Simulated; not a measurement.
The calculation used an electronic-structure code, DFT PBE, scalar-relativistic, plane waves, PAW. All cells share a 420 eV cutoff and Γ-centred k meshes spaced about 0.3 Å⁻¹ or finer (0.25 for metals, 2π included). No spin polarisation in the final relaxations.

These are static total energies at zero pressure. All come from trial cells, and lower structures may exist.

Problem. Order these relaxed structures of In₆As by energy, lowest first, with the energy over the lowest of them.
A.

```
In As
1.0
     5.22155    3.01467    2.07166
    -5.22155    3.01467    2.07166
     0.00000   -6.02933    2.07166
In As
6 1
Direct
  0.52892 0.27205 0.12523
  0.47108 0.72795 0.87477
  0.27205 0.12523 0.52892
  0.72795 0.87477 0.47108
  0.87477 0.47108 0.72795
  0.12523 0.52892 0.27205
  0.00000 0.00000 0.00000
```

B.

```
In As
1.0
     6.17666    0.00000    0.00000
    -3.08833    5.34914    0.00000
     0.00000    0.00000    5.81011
In As
6 1
Direct
  0.33333 0.66667 0.00000
  0.66667 0.33333 0.00000
  0.50000 0.00000 0.50000
  0.00000 0.50000 0.50000
  0.50000 0.50000 0.50000
  0.00000 0.00000 0.00000
  0.00000 0.00000 0.50000
```

C.

```
In As
1.0
     6.30841    0.00000    0.00000
    -3.15421    5.46325    0.00000
     0.00000    0.00000    5.73863
In As
6 1
Direct
  0.38599 0.38599 0.24358
  0.00000 0.61401 0.24358
  0.61401 0.00000 0.24358
  0.00000 0.38599 0.75642
  0.38599 0.00000 0.75642
  0.61401 0.61401 0.75642
  0.00000 0.00000 0.50000
```

D.

```
In As
1.0
     3.18806    1.84063    5.43706
    -3.18806    1.84063    5.43706
     0.00000   -3.68126    5.43706
In As
6 1
Direct
  0.48218 0.08046 0.70347
  0.08046 0.70347 0.48218
  0.29653 0.51782 0.91954
  0.91954 0.29653 0.51782
  0.51782 0.91954 0.29653
  0.70347 0.48218 0.08046
  0.00000 0.00000 0.00000
```

Solution. D (0 meV/atom), A (14 meV/atom), C (24 meV/atom), B (67 meV/atom). Forms: D R-3; A R-3; C P-31m; B P6/mmm. Counting In atoms around As (those within 1.25 times the shortest such distance or 1.15 times the sum of covalent radii): D has As 6; A has As 6; C has As 6; B has As 8.

For metals, differences of a few meV/atom aren't resolved. A magnetic state wasn't ruled out in cells without spin, among them R-3 at 27.3 Å³/atom, R-3 at 28.0 Å³/atom, P-31m, P6/mmm. Cells relaxed within their symmetry can be saddle points. Some types were kept out of the candidates beforehand, so the set may lack a known form.

Cost: 8 of the runs behind this (PBE cell relaxation; inputs of 7 atoms) took 47 s to 5.2 min of wall time each (median 97 s), on one thread of Intel Xeon at 2.7 GHz. Launch command: `dft run input.yaml --threads 1 --pin off --max-ram 2560MiB --backend cpu --events-out ev --progress --plain --runs-dir out`. The hosts were shared, and the program was a development build.
